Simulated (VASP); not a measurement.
## From VASP inputs to the unnamed code: ZrS₂ (1T (CdI2) bulk)

INCAR

```
ISIF = 2
LASPH = .TRUE.
EDIFF = 1E-7
LREAL = .FALSE.
SIGMA = 0.01
LWAVE = .FALSE.
NSW = 0
ENCUT = 520
LELF = .TRUE.
GGA = PS
NBANDS = 19
NELM = 120
IBRION = -1
ISMEAR = 0
PREC = Accurate
LCHARG = .TRUE.
```

KPOINTS

```
KPOINTS created by Atomic Simulation Environment
0
Gamma
12 12 4
0 0 0
```

KPOINTS_OPT

```
special points
7
Reciprocal
0.0000000000 0.0000000000 0.0000000000 1
0.5000000000 0.0000000000 0.0000000000 1
0.3333333333 0.3333333333 0.0000000000 1
0.0000000000 0.0000000000 0.5000000000 1
0.5000000000 0.0000000000 0.5000000000 1
0.3333333333 0.3333333333 0.5000000000 1
0.0000000000 0.0833333333 0.0000000000 1
```

POSCAR

```
Zr S
 1.0000000000000000
     3.6743990824567114   -0.0000000000291475    0.0000000000000000
    -1.8371995412031135    3.1821229490643184    0.0000000000000000
     0.0000000000000000    0.0000000000000000    5.8568562771081467
 Zr  S
   1   2
Cartesian
  0.0000000000000000 -0.0000000000000000 -0.0000000000000000
  0.0000000000168281  2.1214152993664959  1.4421481278887305
  1.8371995412367694  1.0607076496686745  4.4147081492194165
```

VASP ran with the recommended PBE PAW datasets (24 valence electrons in the cell).

Task: Write an unnamed-code input for this cell and level of theory.

Result: 

```yaml
crystal:
  lattice:
    - [3.6743990825, 0.0, 0.0]
    - [-1.8371995412, 3.1821229491, 0.0]
    - [0.0, 0.0, 5.8568562771]
  atoms:
    - { symbol: Zr, position: [0.0, 0.0, 0.0] }
    - { symbol: S, position: [0.3333333333, 0.6666666667, 0.2462324598] }
    - { symbol: S, position: [0.6666666667, 0.3333333333, 0.7537675402] }
kpoints:
  mp_grid: { grid: [12, 12, 4] }
  band_path:
    path:
      - [0.0, 0.0, 0.0]
      - [0.5, 0.0, 0.0]
      - [0.3333333333, 0.3333333333, 0.0]
      - [0.0, 0.0, 0.5]
      - [0.5, 0.0, 0.5]
      - [0.3333333333, 0.3333333333, 0.5]
      - [0.0, 0.0833333333, 0.0]
    npoints: 1
hamiltonian:
  xc: pbesol
scf:
  occupations: { method: fixed }
  n_extra_bands: 4
output:
  forces: true
  stress: true
  eigenvalues: true
```

Other inputs would serve too.

```
                                VASP    unnamed
gap between bands v and c    0.81 eV    0.80 eV
         least direct gap    1.45 eV    1.45 eV
                 pressure   -1.9 GPa   -1.9 GPa
            largest force  0.12 eV/Å  0.13 eV/Å
```

Each program uses its own PAW datasets. VASP's cell holds 24 valence electrons and the unnamed code's 24. The unnamed code's stress includes a Pulay correction; VASP's doesn't.

The PBEsol single point behind this (3 atoms in its input) took 39 s (wall time) on one MPI rank of Intel Xeon 6975P-C. The command was `mpirun -np 1 vasp_std`. The host was shared with other jobs.
